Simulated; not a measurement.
Level of theory: DFT PBE, scalar-relativistic, plane waves, PAW. Settings: cutoff 420 eV, Γ-centred meshes spaced at most about 0.3 Å⁻¹, and about 0.25 Å⁻¹ or finer for metals (2π included), Gaussian smearing. No spin polarisation in the final relaxations.

These are static total energies at zero pressure. All come from trial cells, and lower structures may exist.

**Question.** Which of these relaxed structures of Mg₃ZnTe₄ is the lowest in energy?
A.

Space group P-4m2 (No. 115). a = 4.533 Å, b = 4.533 Å, c = 12.924 Å, α = 90.00°, β = 90.00°, γ = 90.00°
| atom | site | symmetry | x | y | z |
| --- | --- | --- | --- | --- | --- |
| Mg | 2e | 2mm. | 0.0000 | 0.0000 | 0.7566 |
| Mg | 1c | -4m2 | 0.5000 | 0.5000 | 0.5000 |
| Zn | 1b | -4m2 | 0.5000 | 0.5000 | 0.0000 |
| Te | 2g | 2mm. | 0.5000 | 0.0000 | 0.6283 |
| Te | 2g | 2mm. | 0.5000 | 0.0000 | 0.1149 |

B.

Space group Pm-3m (No. 221). a = 5.933 Å, b = 5.933 Å, c = 5.933 Å, α = 90.00°, β = 90.00°, γ = 90.00°
```csv
atom,site,symmetry,x,y,z
Mg,3c,4/mm.m,0.5000,0.0000,0.5000
Zn,1a,m-3m,0.0000,0.0000,0.0000
Te,1b,m-3m,0.5000,0.5000,0.5000
Te,3d,4/mm.m,0.0000,0.5000,0.0000
```

**Answer.** A. It has Mg and Zn ordered on zinc blende sites, space group P-4m2 (No. 115); the next, B, with Mg and Zn ordered on rock salt sites, space group Pm-3m (No. 221), lies 129 meV/atom higher. Counting Te atoms around Mg and Zn (those within 1.25 times the shortest such distance or 1.15 times the sum of covalent radii), the lowest has Mg 4, Zn 4 and the next has Mg 6, Zn 6.

Spin–orbit coupling, which can matter for Te, is left out. With atoms moved at random, P-4m2 came back. Other cells relaxed within their symmetry can be saddle points. Some structure types and database cells were kept out of the candidates from the start, so a known form may be missing.

Time and hardware: of two of the runs behind this (PBE cell relaxation; inputs of 8 atoms), the shorter took 47 s of wall time and the longer 71 s, on one thread of Intel Xeon 6975P-C (Granite Rapids). Launch command: `dft run input.yaml --threads 1 --pin off --max-ram 2560MiB --backend cpu --events-out ev --progress --plain --runs-dir out`. The hosts were shared with other jobs. The program was a development build.
